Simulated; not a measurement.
**4 guesses for InGaN2 and where they end**

Level of theory: DFT PBE, scalar-relativistic, plane waves, PAW. Settings: cutoff 420 eV, Γ-centred meshes spaced at most about 0.3 Å⁻¹, and about 0.25 Å⁻¹ or finer for metals (2π included), Gaussian smearing. No spin polarisation in the final relaxations.

Each guess was relaxed in cell and atoms at zero pressure, within the symmetry of its start. All energies are static (0 K, no zero-point motion). Coordination counts N atoms around Ga and In (those within 1.25 times the shortest such distance or 1.15 times the sum of covalent radii). For orderings, «n of Z unlike» gives the unlike atoms among the Z nearest shared sites at the start, averaged over those sites.

| guess | made from | start group | V start (Å³/atom) | end group | V end (Å³/atom) | coordination at the end | gap on mesh (eV) | E over the lowest end (meV/atom) |
| --- | --- | --- | --- | --- | --- | --- | --- | --- |
| 1 | In/Ga on rock salt sites, 8.0 of 12 unlike | P4/mmm | 16.2 | P4/mmm | 11.6 | In 6, Ga 6 | 0 | 403 |
| 2 | In/Ga on zinc blende sites, 6.0 of 12 unlike | R3m | 16.2 | ? | ? | ? | ? | ? |
| 3 | In/Ga on zinc blende sites, 8.0 of 12 unlike | P-4m2 | 16.2 | P-4m2 | 13.8 | In 4, Ga 4 | 0.19 | 0 |
| 4 | In/Ga on rock salt sites, 6.0 of 12 unlike | R-3m | 16.2 | R-3m | 11.4 | In 6, Ga 6 | 0.45 | 347 |

Guess 2 as it starts:

```xyz
4
Lattice="1.7876 1.0321 5.8383 -1.7876 1.0321 5.8383 0.0000 -2.0641 5.8383" Properties=species:S:1:pos:R:3 pbc="T T T"
In    0.0000    0.0000    0.0000
Ga    0.0000    0.0000    8.7574
N     0.0000    0.0000    6.5680
N     0.0000    0.0000   15.3254
```

Question: Fill in the missing row: what does this guess relax into, and where does it rank?

Answer: It ends in In and Ga ordered on zinc blende sites, space group R3m (No. 160), with a = 3.392 Å, c = 16.730 Å, 13.9 Å³/atom and a gap of 0.11 eV; its coordination is In 4, Ga 4. It lies 26 meV/atom over the lowest end, above guess 3 and below guess 4. Counting N atoms around Ga and In, this end and the lowest (guess 3) both have In 4, Ga 4.

```cif
data_structure
_symmetry_space_group_name_H-M 'R3m:H'
_symmetry_Int_Tables_number 160
_cell_length_a 3.3920
_cell_length_b 3.3920
_cell_length_c 16.7297
_cell_angle_alpha 90.000
_cell_angle_beta 90.000
_cell_angle_gamma 120.000
_cell_volume 166.70
loop_
_atom_site_label
_atom_site_type_symbol
_atom_site_symmetry_multiplicity
_atom_site_Wyckoff_symbol
_atom_site_fract_x
_atom_site_fract_y
_atom_site_fract_z
_atom_site_occupancy
In1 In 3 a 0.00000 0.00000 0.00044 1
Ga1 Ga 3 a 0.33333 0.66667 0.16764 1
N1 N 3 a 0.33333 0.66667 0.28378 1
N2 N 3 a 0.00000 0.00000 0.13148 1
```

The zero of energy is the elements' standard structures at the same level (N₂ as a molecule); no fitted shifts are applied.

Question: Is the lowest end bound against the elements?

Answer: Yes: its formation energy is −0.107 eV/atom. It lies below the elements, which doesn't yet make it stable against other compounds or structures.

Kohn–Sham gaps at this level usually fall short of measured ones. The zero gap of P4/mmm may come from the functional, which often closes small gaps. With atoms moved at random, R3m came back. Other cells relaxed within their symmetry can be saddle points. A lower structure may well exist outside this small set. Some types were kept out of the candidates beforehand, so the set may lack a known form.

Cost: 4 of the runs behind this (PBE cell relaxation; inputs of 4 atoms) needed 42 to 93 s of wall time each, on one thread of Arm Neoverse V1. Launch command: `dft run input.yaml --threads 1 --pin off --max-ram 2560MiB --backend cpu --events-out ev --progress --plain --runs-dir out`. The hosts were shared, and the program was a development build.
